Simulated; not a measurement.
# ThCr2Si2-type LaNi₂P₂

**The experiment.** The Crystallography Open Database holds a cell as deposited of tetragonal LaNi2P2 (space group I4/mmm), temperature not stated (1980): a, c = 4.007, 9.632 Å, 15.46 Å³/atom.

Computed with an electronic-structure code (plane waves, PAW, 420 eV cutoff): PBE, scalar-relativistic, collinear spin, Γ-centred 10×10×10 mesh, 0.05 eV Gaussian smearing. The datasets are the program's generated set soft_2.

```
La Ni P
1.0
    -2.00371    2.00371    4.83992
     2.00371   -2.00371    4.83992
     2.00371    2.00371   -4.83992
La Ni P
1 2 2
Direct
  0.00000 0.00000 0.00000
  0.75000 0.25000 0.50000
  0.25000 0.75000 0.50000
  0.36860 0.36860 0.00000
  0.63140 0.63140 0.00000
```

The start was a prototype's sites filled with these elements; the Crystallography Open Database holds the compound in this structure.

Magnetic state: non-magnetic, site spin moments none.

The geometry was relaxed with PBE and stays fixed; the gap of the first row includes a band path, the others are on their meshes. A negative pressure means that the level wants a smaller cell.

| level | k-mesh | gap (eV) | P (GPa) | f electrons (Löwdin) | rough cost (core-min) |
| --- | --- | --- | --- | --- | --- |
| PBE | 10×10×10 | metal | 0.0 | 0.26 | – |

Q: What do the gap and the pressure become under PBEsol (10×10×10)?

A: Gap zero (metallic), pressure -5.6 GPa.

Q: And under PBE with spin–orbit coupling, moments started along [001] (10×10×10): gap, pressure?

A: Gap zero (metallic), pressure 0.0 GPa; cost roughly 8 core-minutes.

Q: What do the gap and the pressure become under LDA (10×10×10)?

A: Gap zero (metallic), pressure -8.9 GPa.

Q: And under r²SCAN (10×10×10, 500 eV): gap, pressure?

A: Gap zero (metallic), pressure -1.7 GPa; cost roughly 4 core-minutes.

**Reading the ladder.**

The pressures rise from LDA over PBEsol to PBE. The gradient terms favour an uneven density and so weaken the binding; PBEsol's are smaller than PBE's, and LDA has none.

**Comparison.** The computed cell (4.007, 9.680 Å, 15.55 Å³/atom) differs from the database's by +0.5 % in volume, about +0.2 % in length. Agreement this close is partly luck: the calculation is for a static lattice, the crystal has zero-point motion and thermal expansion.

Pressures are a third of the stress tensor's trace; costs are rough, on shared cores (Intel(R) Xeon(R) Platinum 8259CL CPU @ 2.50GHz (Skylake/Cascade Lake)).

The small mismatch with the deposited cell lies entirely along c, while a agrees to the printed digits. This fits a layered structure in which a stiff Ni–P network fixes the basal plane and softer contacts across the La layers set the stacking distance. The relaxed coordinates place facing P atoms of neighbouring layers well beyond a normal P–P single bond, so any bonding between them is only partial. The formal charge on Ni is therefore ambiguous, lying between the limits of isolated phosphide ions and P–P pairs.

Metallic behaviour at every level is expected for broad, hybridised Ni 3d–P 3p bands. That covalency, with a largely filled d shell, probably also suppresses a Ni moment. La is essentially trivalent, and its small f count reflects hybridisation and projection onto overlapping orbitals rather than an occupied 4f level. Spin–orbit coupling leaves the pressure unchanged, as expected when the bonding states come mainly from the lighter Ni and P. The pressures, being averages over directions, don't show whether the other functionals would correct c or shorten a instead.
